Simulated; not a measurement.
An input (plane waves, PAW) for LaP in the WC-type structure that has something wrong with it:

```yaml
crystal:
  lattice:
    - [4.135301408785, 0.0, 0.0]
    - [-2.067650704392, 3.581276072313, 0.0]
    - [0.0, 0.0, 3.7822553537]
  atoms:
    - { symbol: La, position: [-3.700743415525e-17, 0.0, 0.0] }
    - { symbol: P, position: [0.6666666666667, 0.3333333333333, 0.5] }
basis:
  ecutwfc: 500
  ecutrho_ratio: 4
kpoints:
  mp_grid: { grid: [10, 10, 10] }
hamiltonian:
  XC: r2scan
scf:
  occupations: { method: gaussian, width: 0.05 }
  max_iter: 80
output:
  forces: true
  stress: true
```

Launched as:
```sh
dft run input.yaml --threads 2 --pin off --max-ram 2662MiB --backend cpu --events-out ev --progress --plain --runs-dir out
```

Q: What is wrong with it?

A: A misspelt key. Against the sound input: hamiltonian.xc: "xc" → "XC" (the cap on iterations is only a precaution).

What the program printed:

```
Error: YAML parse error: error: line 15 column 3: unknown field `XC`, expected one of xc, dispersion, noncollinear_xc, pseudopotentials, hubbard, deformation_potential_offset, integrals
  --> <input>:15:3
   |
```

The input was refused before any iteration. Cost: 0.02 s on 2 threads of Arm Neoverse V2, on a shared host, peak memory 0.021 GiB. The run before the change (r²SCAN, 500 eV, 10×10×10 mesh) gave:

| run | P (GPa) | gap on the mesh (eV) | cell moment (μB) | largest force component (eV/Å) |
| --- | --- | --- | --- | --- |
| sound | 0.1 | 0.05 | – | 0.000 |

The start was a prototype's sites filled with these elements. The Crystallography Open Database lists the compound in space group Fm-3m (rock salt), so this is a trial structure.
